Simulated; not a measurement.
All numbers below come from DFT PBE, scalar-relativistic, plane waves, PAW. Settings: cutoff 420 eV, Γ-centred meshes spaced at most about 0.3 Å⁻¹, and about 0.25 Å⁻¹ or finer for metals (2π included), Gaussian smearing. No spin polarisation.

Each guess is relaxed in cell and atoms at zero pressure, on a coarse mesh first where it starts far from rest and then on a converged one. The steps can't lower the symmetry of the start, but it can rise. Energies are static (0 K, no zero-point motion).

Two unrelaxed guesses for YMg₂O₂:

A.

```
CELL_PARAMETERS angstrom
3.94280 0.00000 0.00000
0.00000 3.94280 0.00000
0.00000 0.00000 5.34830
ATOMIC_POSITIONS crystal
Y 0.00000 0.00000 0.00000
Mg 0.00000 0.50000 0.50000
Mg 0.50000 0.00000 0.50000
O 0.50000 0.50000 0.24000
O 0.50000 0.50000 0.76000
```

B.

```
CELL_PARAMETERS angstrom
3.39727 0.00000 0.00000
-1.69864 2.94213 0.00000
0.00000 0.00000 8.11878
ATOMIC_POSITIONS crystal
Y 0.00000 0.00000 0.00000
Mg 0.33333 0.66667 0.83934
Mg 0.66667 0.33333 0.16066
O 0.66667 0.33333 0.65640
O 0.33333 0.66667 0.34360
```

Problem. Do they relax into the same structure? If not, which is lower?

Solution. No. B ends lower, by 0.61 eV/atom. A: P4/mmm at 16.6 Å³/atom → P4/mmm at 13.7 Å³/atom; B: P-3m1 at 16.2 Å³/atom → P-3m1 at 14.2 Å³/atom. Counting O atoms around Mg and Y (those within 1.25 times the shortest such distance or 1.15 times the sum of covalent radii), the end of A has Y 8, Mg 4 and the end of B has Y 6, Mg 3. End of A. Conventional cell: a = 3.529 Å, c = 5.511 Å. Around Y lie 8 O at 2.85 Å and 8 Mg at 3.27 Å; Mg is surrounded by 4 O at 2.23 Å, 4 Mg at 2.50 Å and 4 Y at 3.27 Å; O is surrounded by 4 Mg at 2.23 Å, 2 O at 2.74–2.77 Å and 4 Y at 2.85 Å. End of B. Conventional cell: a = 3.179 Å, c = 8.103 Å. Y has 6 O at 2.42 Å, 6 Y at 3.18 Å and 6 Mg at 3.33 Å; Mg has 3 O at 2.19 Å, 9 Mg at 3.14–3.18 Å and 3 Y at 3.33 Å; around O lie 3 Mg at 2.19 Å and 3 Y at 2.42 Å.

Cells without such a test can be saddle points. Shaken at random and relaxed again, the end of B came back. Neither end is the lowest form computed: that has space group R-3m (No. 166) and lies 11 meV/atom below the better end. In P-3m1, P4/mmm an odd number of electrons in the primitive cell allows no gap without spin; a larger cell or a magnetic state could open one. A magnetic state wasn't ruled out in cells without spin, among them P-3m1, P4/mmm. Some types were kept out of the candidates beforehand, so the set may lack a known form.
